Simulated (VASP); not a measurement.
Crystal: GeSe2.

```
CELL_PARAMETERS angstrom
-2.86500 2.86500 4.85000
2.86500 -2.86500 4.85000
2.86500 2.86500 -4.85000
ATOMIC_POSITIONS crystal
Ge 0.75000 0.25000 0.50000
Ge 0.00000 0.00000 0.00000
Se 0.37500 0.88500 0.01000
Se 0.87500 0.36500 0.99000
Se 0.11500 0.12500 0.49000
Se 0.63500 0.62500 0.51000
```

The cell was built by a generator and needn't be a form met in nature.

| Quantity | Value |
| --- | --- |
| Program | VASP 6.6.1 |
| Task | relaxation of cell and atoms |
| Functional | PBE |
| Potentials or basis | VASP PAW PBE potentials, release 64 (Ge_d, Se) |
| Cutoff | 520 eV |
| k mesh | 4 × 4 × 4 |
| Occupations | gaussian, width 0.15 eV |
| Spin | no spin polarisation |

At the start: pressure 6.1 GPa; volume 26.54 Å³/atom.

Q: Where does the relaxation end?

A: Over 9 steps the energy falls by 46.1 meV/atom and the volume is 28.60 Å³/atom (+7.8 %); space group I-42d (No. 122, to 0.05 Å).

The path:
| step | energy change (eV) | largest force (eV/Å) | pressure (GPa) | volume (Å³) |
| --- | --- | --- | --- | --- |
| 1 | 0.0000 | 0.9584 | 6.10 | 159.24 |
| 2 | -0.1184 | 0.7022 | -3.51 | 183.68 |
| 3 | -0.2768 | 0.0762 | -0.34 | 172.39 |
| 4 | -0.2763 | 0.0207 | 0.94 | 171.61 |
| 5 | -0.2768 | 0.0569 | -0.37 | 172.12 |
| 6 | -0.2740 | 0.0318 | 1.76 | 170.64 |
| 7 | -0.2768 | 0.0377 | -0.82 | 171.82 |
| 8 | -0.2761 | 0.0148 | 0.71 | 171.42 |
| 9 | -0.2764 | 0.0255 | -0.07 | 171.59 |

Final structure:
```yaml
crystal:
  lattice:
    - [-2.94554, 2.94554, 4.94433]
    - [2.94554, -2.94554, 4.94433]
    - [2.94554, 2.94554, -4.94433]
  atoms:
    - { symbol: Ge, position: [0.75000, 0.25000, 0.50000] }
    - { symbol: Ge, position: [0.00000, 0.00000, 0.00000] }
    - { symbol: Se, position: [0.37500, 0.88061, 0.00561] }
    - { symbol: Se, position: [0.87500, 0.36939, 0.99439] }
    - { symbol: Se, position: [0.11939, 0.12500, 0.49439] }
    - { symbol: Se, position: [0.63061, 0.62500, 0.50561] }
```

Time and hardware: the PBE cell relaxation behind this (6 atoms in its input) took 85 s of wall time on 2 MPI ranks of Intel Xeon Platinum 8488C (Sapphire Rapids). Command: `mpirun -np 2 vasp_std > vasp.out`. The host was shared, so the time is rough.
